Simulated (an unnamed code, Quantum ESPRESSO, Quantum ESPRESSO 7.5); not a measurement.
## Ga chain with one Si atom in line: ballistic transmission

Aim: the zero-bias transmission with pwcond for this junction: Ga chain with one Si atom in line.

Program: Quantum ESPRESSO 7.5. Level of theory: plane-wave DFT, PBE, GBRV ultrasoft pseudopotentials (cross-check by the unnamed code with PAW datasets). Results are calculated unless marked as measured.

### Step 1. Set-up

The cell holds 11 atoms: 10 Ga and 1 Si. Its edges and angles: a = 7.500 Å, b = 7.500 Å, c = 27.684 Å, α = 90.0°, β = 90.0°, γ = 90.0°. Regions: left lead, 5 atoms (5 Ga); channel, 1 atom (1 Si); right lead, 5 atoms (5 Ga). Vacuum lies along a and b. The structure is stacked along c, and the current runs across the ab planes.

### Step 2. Self-consistent run

One periodic cell holds a stretch of lead, the junction and more lead; the atoms stay as built.

scf.in reads:

```
&control
  prefix = 'scf'
  outdir = './out'
  pseudo_dir = './pseudo'
  calculation = 'scf'
  tprnfor = .true.
/
&system
  ibrav = 0
  nat = 11
  ntyp = 2
  ecutwfc = 34
  ecutrho = 170
  occupations = 'smearing'
  smearing = 'mv'
  degauss = 0.01
/
&electrons
  conv_thr = 1e-07
  mixing_beta = 0.25
  electron_maxstep = 120
  mixing_mode = 'local-TF'
/
ATOMIC_SPECIES
  Ga  69.7230  ga_pbe_v1.4.uspp.F.UPF
  Si  28.0850  si_pbe_v1.uspp.F.UPF
CELL_PARAMETERS angstrom
  7.50000000000000 0.00000000000000 0.00000000000000
  0.00000000000000 7.50000000000000 0.00000000000000
  0.00000000000000 0.00000000000000 27.68380000000000
ATOMIC_POSITIONS crystal
  Ga  0.500000000000 0.500000000000 0.000000000000
  Ga  0.500000000000 0.500000000000 0.092111632074
  Ga  0.500000000000 0.500000000000 0.184223264147
  Ga  0.500000000000 0.500000000000 0.276334896221
  Ga  0.500000000000 0.500000000000 0.368446528295
  Si  0.500000000000 0.500000000000 0.453944183963
  Ga  0.500000000000 0.500000000000 0.539441839632
  Ga  0.500000000000 0.500000000000 0.631553471705
  Ga  0.500000000000 0.500000000000 0.723665103779
  Ga  0.500000000000 0.500000000000 0.815776735853
  Ga  0.500000000000 0.500000000000 0.907888367926
K_POINTS automatic
  1 1 3 0 0 0
```

Run with:

```bash
$ OMP_NUM_THREADS=1 mpirun -n 2 pw.x -nk 1 -in scf.in > scf.out
```

Log:

```text
Program PWSCF v.7.5 starts
[citation notice left out]

     Parallel version (MPI & OpenMP), running on       2 processor cores
     Number of MPI processes:                 2
     Threads/MPI process:                     1

     MPI processes distributed on     1 nodes
[...]
Current dimensions of program PWSCF are:
     Max number of different atomic species (ntypx) = 10
     Max number of k-points (npk) =  40000
     Max angular momentum in pseudopotentials (lmaxx) =  4
     Message from routine setup:
     using ibrav=0 with symmetry is DISCOURAGED, use correct ibrav instead

     R & G space division:  proc/nbgrp/npool/nimage =       2
     Subspace diagonalization in iterative solution of the eigenvalue problem:
     a serial algorithm will be used

     Parallelization info
     --------------------
     sticks:   dense  smooth     PW     G-vecs:    dense   smooth      PW
     Min        1354    1088    276               196688   140788   18000
     Max        1355    1089    277               196709   140799   18009
     Sum        2709    2177    553               393397   281587   36009

     Using Slab Decomposition

     bravais-lattice index     =            0
     lattice parameter (alat)  =      14.1729  a.u.
     unit-cell volume          =   10508.5993 (a.u.)^3
     number of atoms/cell      =           11
     number of atomic types    =            2
     number of electrons       =       194.00
     number of Kohn-Sham states=          116
     kinetic-energy cutoff     =      34.0000  Ry
     charge density cutoff     =     170.0000  Ry
     scf convergence threshold =      1.0E-07
     mixing beta               =       0.2500
     number of iterations used =            8  local-TF  mixing
     Exchange-correlation= SLA  PW   PBE  PBE
                           (   1   4   3   4   0   0   0)

     celldm(1)=  14.172946  celldm(2)=   0.000000  celldm(3)=   0.000000
     celldm(4)=   0.000000  celldm(5)=   0.000000  celldm(6)=   0.000000

     crystal axes: (cart. coord. in units of alat)
               a(1) = (   1.000000   0.000000   0.000000 )
               a(2) = (   0.000000   1.000000   0.000000 )
               a(3) = (   0.000000   0.000000   3.691173 )

     reciprocal axes: (cart. coord. in units 2 pi/alat)
               b(1) = (  1.000000  0.000000  0.000000 )
               b(2) = (  0.000000  1.000000  0.000000 )
               b(3) = (  0.000000  0.000000  0.270917 )

     PseudoPot. # 1 for Ga read from file:
     ./pseudo/ga_pbe_v1.4.uspp.F.UPF
     Pseudo is Ultrasoft + core correction, Zval = 19.0
     Generated by new atomic code, or converted to UPF format
     Using radial grid of  871 points,  6 beta functions with:
                l(1) =   0
                l(2) =   0
                l(3) =   1
                l(4) =   1
                l(5) =   2
                l(6) =   2
     Q(r) pseudized with  8 coefficients,  rinner =    1.250   1.250   1.250
                                                       1.250   1.250

     PseudoPot. # 2 for Si read from file:
     ./pseudo/si_pbe_v1.uspp.F.UPF
     Pseudo is Ultrasoft + core correction, Zval =  4.0
     Generated by new atomic code, or converted to UPF format
     Using radial grid of  899 points,  6 beta functions with:
                l(1) =   0
                l(2) =   0
                l(3) =   1
                l(4) =   1
                l(5) =   2
                l(6) =   2
     Q(r) pseudized with  8 coefficients,  rinner =    0.900   0.900   0.900
                                                       0.900   0.900

     atomic species   valence    mass     pseudopotential
     Ga               19.00    69.72300     Ga( 1.00)
     Si                4.00    28.08500     Si( 1.00)

      8 Sym. Ops. (no inversion) found

   Cartesian axes

     site n.     atom                  positions (alat units)
         1        Ga     tau(   1) = (   0.5000000   0.5000000   0.0000000  )
         2        Ga     tau(   2) = (   0.5000000   0.5000000   0.3400000  )
         3        Ga     tau(   3) = (   0.5000000   0.5000000   0.6800000  )
         4        Ga     tau(   4) = (   0.5000000   0.5000000   1.0200000  )
         5        Ga     tau(   5) = (   0.5000000   0.5000000   1.3600000  )
         6        Si     tau(   6) = (   0.5000000   0.5000000   1.6755867  )
         7        Ga     tau(   7) = (   0.5000000   0.5000000   1.9911733  )
         8        Ga     tau(   8) = (   0.5000000   0.5000000   2.3311733  )
         9        Ga     tau(   9) = (   0.5000000   0.5000000   2.6711733  )
        10        Ga     tau(  10) = (   0.5000000   0.5000000   3.0111733  )
        11        Ga     tau(  11) = (   0.5000000   0.5000000   3.3511733  )

     number of k points=     2  Marzari-Vanderbilt smearing, width (Ry)=  0.0100
                       cart. coord. in units 2pi/alat
        k(    1) = (   0.0000000   0.0000000   0.0000000), wk =   0.6666667
        k(    2) = (   0.0000000   0.0000000   0.0903055), wk =   1.3333333

     Dense  grid:   393397 G-vectors     FFT dimensions: (  60,  60, 225)

     Smooth grid:   281587 G-vectors     FFT dimensions: (  54,  54, 200)

     Estimated max dynamical RAM per process >     907.81 MB

     Estimated total dynamical RAM >       1.77 GB

     Initial potential from superposition of free atoms

     starting charge     183.9993, renormalised to     194.0000

     negative rho (up, down):  4.953E-03 0.000E+00
     Starting wfcs are  124 randomized atomic wfcs

     total cpu time spent up to now is        5.4 secs

     per-process dynamical memory:   246.3 Mb

     Self-consistent Calculation

     iteration #  1     ecut=    34.00 Ry     beta= 0.25
     Davidson diagonalization with overlap
     ethr =  1.00E-02,  avg # of iterations =  3.0

     negative rho (up, down):  5.440E-01 0.000E+00

     total cpu time spent up to now is       25.6 secs

     total energy              =   -4151.05117682 Ry
     estimated scf accuracy    <     220.62736593 Ry

     iteration #  2     ecut=    34.00 Ry     beta= 0.25
[...]
negative rho (up, down):  7.629E-01 0.000E+00

[...]
total energy              =   -4162.76553184 Ry
     estimated scf accuracy    <      20.05212670 Ry

     iteration #  3     ecut=    34.00 Ry     beta= 0.25
[...]
negative rho (up, down):  9.768E-01 0.000E+00

[...]
total energy              =   -4161.77030884 Ry
     estimated scf accuracy    <       6.54996503 Ry

[...]
estimated scf accuracy    <       0.16722570 Ry

     iteration #  8     ecut=    34.00 Ry     beta= 0.25
[...]
negative rho (up, down):  4.475E-01 0.000E+00

[...]
total energy              =   -4161.87205050 Ry
     estimated scf accuracy    <       0.32777198 Ry

     iteration #  9     ecut=    34.00 Ry     beta= 0.25
[...]
negative rho (up, down):  3.610E-01 0.000E+00

[...]
total energy              =   -4161.87834763 Ry
     estimated scf accuracy    <       0.01634489 Ry

     iteration # 10     ecut=    34.00 Ry     beta= 0.25
[...]
negative rho (up, down):  6.387E-02 0.000E+00

[...]
total energy              =   -4161.85768484 Ry
     estimated scf accuracy    <       0.01941090 Ry

     iteration # 11     ecut=    34.00 Ry     beta= 0.25
[...]
negative rho (up, down):  4.230E-02 0.000E+00

[...]
total energy              =   -4161.85992529 Ry
     estimated scf accuracy    <       0.03947289 Ry

     iteration # 12     ecut=    34.00 Ry     beta= 0.25
[...]
negative rho (up, down):  8.840E-03 0.000E+00

[...]
total energy              =   -4161.86090221 Ry
     estimated scf accuracy    <       0.00171789 Ry

     iteration # 13     ecut=    34.00 Ry     beta= 0.25
[...]
negative rho (up, down):  2.840E-03 0.000E+00

[...]
total energy              =   -4161.86084800 Ry
     estimated scf accuracy    <       0.00282928 Ry

     iteration # 14     ecut=    34.00 Ry     beta= 0.25
[...]
negative rho (up, down):  1.622E-03 0.000E+00

[...]
total energy              =   -4161.86095713 Ry
     estimated scf accuracy    <       0.00040237 Ry

     iteration # 15     ecut=    34.00 Ry     beta= 0.25
[...]
negative rho (up, down):  3.409E-04 0.000E+00

[...]
total energy              =   -4161.86095485 Ry
     estimated scf accuracy    <       0.00005615 Ry

     iteration # 16     ecut=    34.00 Ry     beta= 0.25
[...]
negative rho (up, down):  1.914E-04 0.000E+00

[...]
total energy              =   -4161.86095993 Ry
     estimated scf accuracy    <       0.00000566 Ry

     iteration # 17     ecut=    34.00 Ry     beta= 0.25
[...]
negative rho (up, down):  1.652E-04 0.000E+00

[...]
total energy              =   -4161.86096078 Ry
     estimated scf accuracy    <       0.00000587 Ry

     iteration # 18     ecut=    34.00 Ry     beta= 0.25
[...]
negative rho (up, down):  1.839E-04 0.000E+00

[...]
total energy              =   -4161.86096108 Ry
     estimated scf accuracy    <       0.00000059 Ry

     iteration # 19     ecut=    34.00 Ry     beta= 0.25
[...]
negative rho (up, down):  1.933E-04 0.000E+00

[...]
total energy              =   -4161.86096111 Ry
     estimated scf accuracy    <       0.00000020 Ry

     iteration # 20     ecut=    34.00 Ry     beta= 0.25
[...]
negative rho (up, down):  2.174E-04 0.000E+00

[...]
total energy              =   -4161.86096107 Ry
     estimated scf accuracy    <       0.00000011 Ry

     iteration # 21     ecut=    34.00 Ry     beta= 0.25
[...]
negative rho (up, down):  2.002E-04 0.000E+00

[...]
End of self-consistent calculation

          k = 0.0000 0.0000 0.0000 ( 35193 PWs)   bands (ev):

   -96.7948 -96.7948 -96.7947 -96.7947 -96.7151 -96.7151 -96.6437 -96.6437
   -96.6437 -96.6437 -96.5914 -96.5914 -96.5907 -96.5907 -96.5815 -96.5815
   -96.5815 -96.5815 -96.5811 -96.5810 -96.5337 -96.5264 -96.5186 -96.5170
   -96.4081 -96.4081 -96.4081 -96.4081 -96.3493 -96.3493 -17.2936 -17.2839
   -17.1841 -17.1228 -17.1228 -17.1227 -17.1227 -17.1208 -17.1208 -17.1206
   -17.1206 -17.0787 -17.0079 -17.0079 -16.9729 -16.9729 -16.9714 -16.9680
   -16.9680 -16.9679 -16.9679 -16.9284 -16.9284 -16.9274 -16.9273 -16.9128
   -16.9127 -16.8984 -16.8983 -16.8931 -16.8930 -16.8662 -16.8662 -16.8522
   -16.7989 -16.7989 -16.7524 -16.7524 -16.7504 -16.7237 -16.7236 -16.7236
   -16.7235 -16.6987 -16.6920 -16.6920 -16.6908 -16.6908 -16.6809 -16.6231
    -9.6247  -9.1154  -9.0567  -8.6414  -8.4660  -7.6372  -7.5683  -6.2938
    -6.1978  -4.5416  -4.3507  -2.3496  -2.2660  -2.2660  -2.1215  -2.0090
    -2.0090  -1.9472  -1.9472  -1.4556  -1.4556  -1.2749  -1.2749  -0.4263
    -0.4263  -0.2818  -0.2818   0.2680   0.4651   0.7923   0.9577   0.9592
     0.9592   0.9649   0.9650   1.1298

          k = 0.0000 0.0000 0.0903 ( 35165 PWs)   bands (ev):

   -96.7947 -96.7947 -96.7947 -96.7947 -96.7151 -96.7151 -96.6437 -96.6437
   -96.6437 -96.6437 -96.5914 -96.5914 -96.5907 -96.5907 -96.5815 -96.5815
   -96.5814 -96.5814 -96.5811 -96.5810 -96.5338 -96.5264 -96.5186 -96.5169
   -96.4081 -96.4081 -96.4081 -96.4081 -96.3493 -96.3493 -17.2930 -17.2846
   -17.1837 -17.1228 -17.1228 -17.1227 -17.1227 -17.1208 -17.1208 -17.1206
   -17.1206 -17.0795 -17.0079 -17.0079 -16.9729 -16.9729 -16.9701 -16.9680
   -16.9680 -16.9679 -16.9679 -16.9284 -16.9284 -16.9274 -16.9273 -16.9128
   -16.9127 -16.8984 -16.8983 -16.8931 -16.8930 -16.8662 -16.8662 -16.8541
   -16.7989 -16.7989 -16.7524 -16.7524 -16.7454 -16.7237 -16.7236 -16.7236
   -16.7235 -16.7073 -16.6920 -16.6920 -16.6908 -16.6908 -16.6758 -16.6234
    -9.6245  -9.1499  -8.9791  -8.7715  -8.2851  -7.9508  -7.1983  -6.7475
    -5.7018  -5.0896  -3.7538  -3.0188  -2.2607  -2.2607  -2.0681  -2.0681
    -1.8381  -1.8381  -1.6108  -1.6108  -1.4148  -1.0788  -1.0788  -0.7136
    -0.7136  -0.5294   0.0533   0.0533   0.4985   0.4985   0.7991   0.9262
     1.2042   1.2965   1.4226   1.4442

     the Fermi energy is    -1.9073 ev

!    total energy              =   -4161.86096109 Ry
     estimated scf accuracy    <       0.00000003 Ry
     smearing contrib. (-TS)   =       0.00134777 Ry
     internal energy E=F+TS    =   -4161.86230886 Ry

     The total energy is F=E-TS. E is the sum of the following terms:
     one-electron contribution =   -6315.18581552 Ry
     hartree contribution      =    3143.85089799 Ry
     xc contribution           =    -487.56946584 Ry
     ewald contribution        =    -502.95792549 Ry

     convergence has been achieved in  21 iterations

     negative rho (up, down):  2.002E-04 0.000E+00

     Forces acting on atoms (cartesian axes, Ry/au):

     atom    1 type  1   force =     0.00000000    0.00000000    0.00016693
     atom    2 type  1   force =     0.00000000    0.00000000   -0.00108120
     atom    3 type  1   force =     0.00000000    0.00000000   -0.00599333
     atom    4 type  1   force =     0.00000000    0.00000000    0.00384407
     atom    5 type  1   force =     0.00000000    0.00000000    0.01601595
     atom    6 type  2   force =     0.00000000    0.00000000   -0.00000062
     atom    7 type  1   force =     0.00000000    0.00000000   -0.01602419
     atom    8 type  1   force =     0.00000000    0.00000000   -0.00384237
     atom    9 type  1   force =     0.00000000    0.00000000    0.00598404
     atom   10 type  1   force =     0.00000000    0.00000000    0.00107733
     atom   11 type  1   force =     0.00000000    0.00000000   -0.00014660

     Total force =     0.024838     Total SCF correction =     0.000583

[...]
=------------------------------------------------------------------------------=
   JOB DONE.
=------------------------------------------------------------------------------=
```

Run time: 5.2 min. Hardware: 2 MPI ranks of Arm Neoverse V2, shared host; peak memory 1.7 GiB.

This step gave:

| Property | Result |
| --- | --- |
| free energy | -56625.0031 eV |
| Fermi energy | -1.907 eV |

The program's own clock; routines nest. Time by routine:

```
     routine  wall time (s)  calls
       PWSCF          312.9      1
   electrons          304.2      1
     c_bands            204     21
     cegterg          201.2     42
       h_psi          115.4    206
        fftw          93.39  27778
    vloc_psi          82.99    206
    sum_band          52.47     21
        newd          25.41     22
      calbec           23.6    256
     mix_rho          20.35     21
h_psi:calbec          15.77    206
  add_vuspsi          15.65    206
       s_psi          15.63    206
```

The run needed 21 iterations to bring the estimated error under 1e-07 Ry; the largest force on any atom, held or free, is 0.41 eV/Å.

(Part 1 of 4 ends here.)

[Logs are printed without paths, hosts, clocks, repeated set-up lines and the standing remarks that a program may print on its own settings, such as how far it seeks lower states.]

[Hosts, paths, dates, database ids (printed as entryN), source tags and the programs' standing remarks are cut or masked in the printed files.]

[Maps of the electrostatic potential energy from the unnamed code leave out the sawtooth potential of an applied field or a dipole correction, so their vacuum need not be flat; planar profiles and work functions include it.]
